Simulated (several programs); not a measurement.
## What each method gives for MgCdSe2 (ordering on wurtzite)

MgCdSe2, ordered on the wurtzite lattice (P3m1) with 4 atoms a cell, relaxed with r2SCAN in the unnamed code, was computed with several methods. Space group P3m1 (No. 156), trigonal; conventional cell a = 4.282 Å, c = 6.949 Å, 27.58 Å³ an atom. Around Mg lie 4 Se at 2.58–2.59 Å; around Cd lie 4 Se at 2.64–2.66 Å; around Se lie 1 Mg at 2.58 Å and 3 Cd at 2.64 Å; around Se lie 3 Mg at 2.59 Å and 1 Cd at 2.66 Å. Computed, not measured; no magnetism was allowed, and whether the structure is a known phase isn't checked.

```cif
data_structure
_symmetry_space_group_name_H-M 'P 1'
_symmetry_Int_Tables_number 1
_cell_length_a 4.2818
_cell_length_b 4.2818
_cell_length_c 6.9494
_cell_angle_alpha 90.000
_cell_angle_beta 90.000
_cell_angle_gamma 120.000
_cell_volume 110.34
loop_
_atom_site_label
_atom_site_type_symbol
_atom_site_fract_x
_atom_site_fract_y
_atom_site_fract_z
_atom_site_occupancy
Mg1 Mg 0.33333 0.66667 0.99577 1
Cd1 Cd 0.66667 0.33333 0.50229 1
Se1 Se 0.33333 0.66667 0.36734 1
Se2 Se 0.66667 0.33333 0.88460 1
```

Gaps and times are for a single point on this cell; volume and bulk modulus come from each method's own relaxation or energy curve at fixed shape, which is too stiff where a cell has free coordinates or axes. Times are rough, from shared hosts (Arm Neoverse V1), and each method has its own mesh and cell size. A dagger marks a closed or tiny gap in a crystal that DFT finds insulating: a failure of the method or a wrong SCF state. A double dagger marks a value from a curve with shape and coordinates held. PM6 (MOPAC), PM7 (MOPAC), GFN1-xTB (tblite), GFN2-xTB (tblite) treat a cluster of cells at its zone centre, which samples few k points: where these miss a band edge, the gap comes out too large for that reason alone. Gaps from k meshes are read at a limited set of points (mesh, symmetry points, PBE's band edges), so each method's own least gap may be somewhat smaller. xTB and the PM methods were fitted mostly to molecules, and can miss a solid's gap by electronvolts. Minimal bases can be far off for gaps. Times of the plane-wave ladder aren't listed, since it ran on unlike processors and cards. GLLB-SC's gap includes the derivative discontinuity. G0W0 is at finite bands, cutoff and mesh. d marks a direct gap, i an indirect one (no mark: not told apart), a dash a value that wasn't computed or didn't pass its checks.

```csv
method,kind,gap (eV),own volume (Å³/atom),bulk modulus (GPa),atoms computed,processor time
PM6 (MOPAC),semi-empirical,2.38,–,–,cluster,–
GFN1-xTB (tblite),tight binding,0.00†,27.76‡,39‡,cluster,–
light PBE (260 eV and a coarse mesh),light plane-wave,1.39 d,–,–,4,4.3 s
GFN2-xTB (tblite),tight binding,2.56,28.21‡,28‡,cluster,–
PM7 (MOPAC),semi-empirical,2.46,–,–,cluster,–
PBE/SZV (CP2K),small basis,1.28 d,29.71‡,41‡,4,–
PBE/DZVP (CP2K),small basis,1.33 d,28.93‡,44‡,4,–
PBE,semilocal,1.38 d,28.34,45‡,4,–
PBE/single zeta (GPAW),small basis,1.32 d,–,–,4,–
GLLB-SC (GPAW),model potential,2.65,–,–,4,–
r2SCAN,semilocal,1.91 d,27.58,51‡,4,–
PBE+SOC,semilocal,1.26 d,–,–,4,–
PBE0,hybrid,2.95 d,–,–,4,–
HSE06,hybrid,2.32 d,–,–,4,–
G0W0@PBE (140 eV screening cutoff),many-body,2.35,–,–,4,–
```

Against HSE06 (2.32 eV) and with closed or daggered gaps left aside, the nearest gap at the points sampled is that of G0W0@PBE (140 eV screening cutoff) (+0.03 eV) and the farthest that of PBE+SOC (-1.06 eV). HSE06 is only a yardstick of convenience, and nearness to it can be luck.

Volumes against r2SCAN's: PBE +2.7 %.

Only the rows marked +SOC include spin-orbit coupling.
